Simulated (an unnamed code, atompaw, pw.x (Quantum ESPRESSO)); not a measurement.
## Equation-of-state test of one PAW (atompaw) potential (palladium (Pd))

- Element: Pd
- Generator: atompaw 4.2.0.5
- Type: PAW
- Functional: PBEsol
- Relativity: scalar-relativistic
- Frozen core: [Kr]
- Valence charge: 10
- Reference configuration: 4d10 5s0
- Partial waves: 5s (bound, empty): rc 2.35 bohr; 5s channel at 0.45 Ry: rc 2.80 bohr; 5p channel at 0.45 Ry: rc 2.80 bohr; 5p channel at 2.6 Ry: rc 2.80 bohr; 4d (bound): rc 2.80 bohr; 4d channel at 1.6 Ry: rc 2.80 bohr
- Local potential: bessel scheme, radius 1.95 bohr
- Core correction: smooth core density matched at 1.85 bohr
- Augmentation charge: sinc compensation charge, radius 2.50 bohr; PAW radius 2.80 bohr; waves and projectors: custom polynom2 7 10 vanderbiltortho

Atomic tests: cutoffs needed: 30 Ry and 55 Ry (the cutoffs (Ry, on a coarse ladder) from which the occupation-weighted sum of valence levels, in a spherical-Bessel basis at the reference potential, stays within 10 and 1 mRy of its value at 400 Ry); ghost test: no extra level below or beside the all-electron valence levels (s, p, d, f tested) (spherical-Bessel basis up to 400 Ry, 20 bohr box); lowest eigenvalue of the overlap operator: 0.89 (s channel).

Crystal test: bcc Pd in pw.x 7.5, no spin, 15³ k-points, Fermi–Dirac smearing 0.01 Ry, cutoffs 70/700 Ry. The reference is all-electron LAPW (unnamed code) with the same functional, mesh and smearing; V0 and B0 come from Birch–Murnaghan fits to the pressures at five volumes. Errors are pseudo minus all-electron; Δ is the rms difference of the E(V) curves that follow from these fits, minima aligned, over ±6 % about the mean V0. Mesh and smearing are coarse, so the numbers serve the comparison and aren't converged zero-temperature values; the lattice is a test structure that the element need not adopt.

All-electron: a0 = 3.086 Å (V0 = 14.70 Å³/atom), B0 = 196.2 GPa.

**Question.** How far does the potential miss the all-electron equation of state?

**Answer.** mean pressure error (GPa): +8.15; a0 (Å): 3.128; a0 error (%): +1.37; B0 error (%): -11.5; Δ (meV/atom): 24.9. The largest radius (2.80 bohr) exceeds half the bond length (2.53 bohr), so the spheres overlap, which is one possible source of error among others. This is a poor potential for the solid.

| V (Å³/atom) | P all-electron (GPa) | P pseudo (GPa) |
| --- | --- | --- |
| 13.972 | 11.37 | 21.01 |
| 14.339 | 5.15 | 13.76 |
| 14.707 | -0.15 | 7.83 |
| 15.075 | -4.67 | 2.93 |
| 15.442 | -8.50 | -1.55 |

**Question.** At the middle volume, how do free energy and pressure move when the wave cutoff is lowered (ecutrho held at 700 Ry)?

**Answer.**

```tsv
cutoff (Ry)	shift of F (meV/atom)	shift of P (GPa)
32	+75.5	-0.70
42	+20.1	+0.16
56	+4.5	-0.22
```

The run at the middle volume (120 k-points, 17 iterations) took about 56 s on one core of a shared host (Intel(R) Xeon(R) Platinum 8488C, 96 threads, 372 GiB, load 62).
